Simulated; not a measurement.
Two states of Fe2As4P

```
Fe As P
1.0
     5.61489   -0.10586    0.03526
    -0.11954    6.23717   -0.13849
     0.01917   -0.06668    2.98820
Fe As P
2 4 1
Direct
  0.01152 0.99780 0.98431
  0.50455 0.49631 0.51290
  0.17069 0.36409 0.98049
  0.81837 0.62843 0.99123
  0.68623 0.13884 0.49077
  0.33344 0.86327 0.48585
  0.61736 0.91431 0.00037
```

Method: r2SCAN, with U_eff = 4.42 eV on Fe d (all-electron-ortho-atomic projectors); PAW, plane waves to 500 eV, 3×3×6 (shifted by 0.5, 0, 0 steps) mesh, gaussian occupations (width 0.0159 eV), atoms fixed. The cell carries a charge of -1 e on a uniform background.

State A: Fe1 up, Fe2 up (collinear spin). State B: Fe1 up, Fe2 down (collinear spin).

**Question.** Which state is lower, and how do they differ?

**Answer.** State A is lower by 15.9 meV an atom at zero smearing.

```csv
state,free energy (meV/atom),largest moment in a small sphere (μB),net moment (μB/cell),gap on mesh (eV),pressure (GPa),largest force (eV/Å)
A,0.0,2.59,4.97,metal,n/a,7.65
B,15.9,2.59,0.11,metal,n/a,7.53
```

Origin: a cell with a point defect, so it need not be a known compound. Caveats: the k mesh is coarse if the cell is a metal; atoms or cell far from equilibrium; charged cell with a uniform background.

Of two timed runs behind this (inputs of 7 atoms), the shorter took 3.6 min of wall time and the longer 3.7 min, on one thread (processor not recorded). The program was a development build.
